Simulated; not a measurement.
LuSb built on the zincblende prototype, relaxed with r2SCAN, was run in a PAW code under altered settings. All numbers are computed, without spin polarisation but where a row says otherwise.

```
Lu Sb
1.0
     0.00000    3.40204    3.40204
     3.40204    0.00000    3.40204
     3.40204    3.40204    0.00000
Lu Sb
1 1
Direct
  0.00000 0.00000 0.00000
  0.25000 0.25000 0.25000
```

The base run's other keys:
```yaml
kpoints:
  mp_grid: { grid: [4, 4, 4] }
hamiltonian:
  xc: hse06
scf:
  occupations: { method: fixed }
  n_extra_bands: 4
```

It takes 17 iterations with 1471 plane waves at 420 eV and 8 k points, and leaves a mean stress of +0.67 GPa. The gap over this mesh is 2.214 eV. It ran on 4 threads of Arm Neoverse N1, on a shared host.

Outcomes, with energy and stress as changes against the base:
```tsv
setting	outcome	ΔF (meV/atom)	Δ mean stress (GPa)	gap on the mesh (eV)	iterations	wall time
PBE hybrid, exx coeff 0.1, omega 0.5 1/Å	converged	–	+0.1	1.655	12	19 s
PBE hybrid, exx coeff 0.4, omega 0.5 1/Å	converged	–	+0.2	1.981	19	25 s
PBE hybrid, exx coeff 0.2, omega 0.1 1/Å	converged	–	-0.1	2.315	15	21 s
scf.exx.singularity: none	converged	+0.3	0.0	2.214	17	23 s
PBE hybrid, exx coeff 1.5, omega 0.5 1/Å	refused	–	–	–	–	0.04 s
scf.mixing.ndim: 30	converged	0.0	0.0	2.214	17	23 s
```
A dash marks a value that wasn't obtained or can't be compared. Stress is positive in compression. The base took 23 s.

- PBE hybrid, exx coeff 0.1, omega 0.5 1/Å. That is 10 % exact exchange, screened with ω = 0.5 1/Å, against HSE06's 25 % screened at 0.208 1/Å. The mean stress moves by +0.1 GPa and the gap on the mesh by -0.559 eV (to 1.655). Totals of different functionals aren't comparable.
- PBE hybrid, exx coeff 0.4, omega 0.5 1/Å. That is 40 % exact exchange, screened with ω = 0.5 1/Å, against HSE06's 25 % screened at 0.208 1/Å. The mean stress moves by +0.2 GPa and the gap on the mesh by -0.233 eV (to 1.981). Totals of different functionals aren't comparable.
- PBE hybrid, exx coeff 0.2, omega 0.1 1/Å. That is 20 % exact exchange, screened with ω = 0.1 1/Å, against HSE06's 25 % screened at 0.208 1/Å. The mean stress moves by -0.1 GPa and the gap on the mesh by +0.101 eV (to 2.315). Totals of different functionals aren't comparable. The program warns that on this mesh the truncation of the exchange isn't bounded, so part of the change can be an error of the mesh.
- PBE hybrid, exx coeff 1.5, omega 0.5 1/Å. The input is refused before any iteration. Error: invalid value for `hamiltonian.xc.exx.coeff`: must be finite and in (0, 1]; got 1.5

Within 1 meV an atom, 0.1 GPa and 0.005 eV of the base stay: scf.exx.singularity: none; scf.mixing.ndim: 30.

No spin-orbit coupling is included; it can move band edges with weight on the heavy atoms by tenths of an eV.

The stress of a hybrid is loosely converged in these runs.

The meshes of the hybrids are coarse, so their gaps aren't converged to the digits shown.
